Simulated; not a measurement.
## TiAl3: which arrangement of Ti and Al?

Level of theory: DFT PBE, scalar-relativistic, plane waves, PAW. All cells share a 420 eV cutoff and Γ-centred k meshes spaced at most about 0.3 Å⁻¹ (about 0.25 or finer for metals, 2π included). No spin polarisation.

Temperature and zero-point effects are left out. Each row is a relaxed arrangement of Ti and Al on shared sites of the fcc type. The column n gives the unlike atoms among the 12 nearest shared sites, averaged over those sites; energies count from the lowest row.

```json
{"row": "1", "space group": "Pmmm (No. 47)", "source": "invented", "atoms": "4", "n (of 12)": "5.00", "V (Å³/atom)": "16.34", "gap on mesh (eV)": "0", "ΔE (meV/atom)": "151"}
{"row": "2", "space group": "Pm-3m (No. 221)", "source": "Materials Project", "atoms": "4", "n (of 12)": "6.00", "V (Å³/atom)": "15.76", "gap on mesh (eV)": "0", "ΔE (meV/atom)": "?"}
{"row": "3", "space group": "I4/mmm (No. 139)", "source": "Materials Project", "atoms": "4", "n (of 12)": "6.00", "V (Å³/atom)": "15.94", "gap on mesh (eV)": "0", "ΔE (meV/atom)": "5"}
{"row": "4", "space group": "I4/mmm (No. 139)", "source": "invented", "atoms": "8", "n (of 12)": "6.00", "V (Å³/atom)": "15.83", "gap on mesh (eV)": "0", "ΔE (meV/atom)": "0"}
```

The cell of row 2:

```cif
data_structure
_symmetry_space_group_name_H-M 'Pm-3m'
_symmetry_Int_Tables_number 221
_cell_length_a 3.9797
_cell_length_b 3.9797
_cell_length_c 3.9797
_cell_angle_alpha 90.000
_cell_angle_beta 90.000
_cell_angle_gamma 90.000
_cell_volume 63.03
loop_
_atom_site_label
_atom_site_type_symbol
_atom_site_symmetry_multiplicity
_atom_site_Wyckoff_symbol
_atom_site_fract_x
_atom_site_fract_y
_atom_site_fract_z
_atom_site_occupancy
Ti1 Ti 1 b 0.50000 0.50000 0.50000 1
Al1 Al 3 d 0.00000 0.50000 0.00000 1
```

Problem. Estimate the missing energy, and say where the row ranks.

Solution. 33 meV/atom, above row 3 and below row 1. The energy falls with n on the whole, though n alone doesn't fix it. Rows 2 and 3 share n and still differ by 28 meV/atom, so farther pairs, strain or a change of electronic state count too. Row 2: Around Ti lie 12 Al at 2.81 Å; around Al lie 4 Ti at 2.81 Å and 8 Al at 2.81 Å.

The k mesh leaves some 4 meV/atom of noise in the energy of each metallic cell. The one arrangement computed on the dhcp type lies 66 meV/atom higher than the lowest row. The best arrangement computed on the hcp type lies 85 meV/atom higher than the lowest row. Only small cells were tried. Some types were kept out of the candidates beforehand, so the set may lack a known form.

The three low-lying arrangements all surround Ti with Al alone, whereas the 151 meV/atom row must contain Ti–Ti nearest neighbours. Its penalty fits the usual picture of aluminides, in which Ti d–Al p hybridisation favours unlike contacts, though a single row with lower n can't separate this from strain. Packing density doesn't decide the order, since the cubic L1₂ cell is the densest but not the lowest.

What separates L1₂ from the tetragonal cells is how the Ti-containing layers are shifted along the stacking axis. With one more valence electron than ScAl3, which adopts L1₂, TiAl3 probably gains from the tetragonal order because it moves the Fermi level closer to a pseudogap between bonding and antibonding states. A density of states would test this.

Row 3 corresponds to the familiar D0₂₂ form and row 4 probably to the related D0₂₃ stacking. Their 5 meV/atom separation is too small to establish a ground state, so the calculation supports a preference for tetragonal order over L1₂ but doesn't contradict the observed D0₂₂ structure.
